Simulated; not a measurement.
## La₂CN₃Cl — La-139 NMR of the central transition

Cell: a diffraction structure from the COD whose atoms were relaxed with PBE, the cell held.

Space group Cmmm (No. 65); a = 9.6345, b = 13.3914, c = 3.9568 Å.

| site | Wyckoff | site symmetry | x | y | z |
| --- | --- | --- | --- | --- | --- |
| La1 | 4i | m2m | 0.5000 | 0.8617 | 0.0000 |
| La3 | 4h | 2mm | 0.2122 | 0.0000 | 0.5000 |
| C | 4f | ..2/m | 0.2500 | 0.2500 | 0.5000 |
| N7 | 4g | 2mm | 0.3440 | 0.0000 | 0.0000 |
| N9 | 8q | ..m | 0.6719 | 0.8229 | 0.5000 |
| Cl | 4i | m2m | 0.5000 | 0.6222 | 0.0000 |

One atom of each set is listed; the run and its k-mesh use a cell of 14 atoms with edges of 8.25, 8.25, 3.96 Å.

The numbers come from a DFT calculation (r2SCAN, plane waves and PAW, scalar-relativistic, 500 eV cutoff, Γ-centred 4×4×7 k-points, Fermi–Dirac smearing 0.02 eV).

La-139 has I = 7/2 and Q = 206.0 mb (Pyykkö 2018); at 7.05 T its Larmor frequency is ν₀ = 42.7 MHz (from the bare nuclear moment; shielding lowers the observed one by a per cent or two). Only the quadrupole interaction is simulated: positions count from each site's isotropic chemical shift, and shift anisotropy, dipolar and J coupling are left out.

Problem. Give C_Q, η, the quadrupolar product P_Q = |C_Q|(1 + η²/3)^½, the second-order isotropic shift and the breadth of the pattern (static powder) for each La site.

Solution. 

```tsv
site	first shell	C_Q (MHz)	η	P_Q (MHz)	δ_QIS (ppm)	breadth (kHz)
La1	6 N at 2.39–2.63 Å, 1 Cl at 3.21 Å	-44.6	0.50	46.5	-3019	901
La3	4 N at 2.35–2.62 Å, 4 Cl at 3.28 Å	-77.3	0.38	79.1	-8751	2491
```

δ_QIS = −(ν_Q²/30ν₀²)[I(I+1) − 3/4](1 + η²/3) × 10⁶ ppm with ν_Q = 3|C_Q|/[2I(2I−1)]; it falls as 1/B₀² in ppm, and the breadth as 1/B₀ in kHz.

The largest force is 0.7 eV/Å, so the atoms aren't at the calculated equilibrium and relaxing them would move these values. Without spin–orbit coupling (the program notes it for La) the gradients can shift by some per cent, and by up to a factor of two, as the program warns.

Hardware: 1 thread of Arm Neoverse V1 (aarch64; 8 cores open to the job, memory cap 2.5 GiB, no GPU), a shared host with a load of 0.5 a core. Wall time 1.8 min, CPU time 1.8 min, peak memory 1.2 GiB.
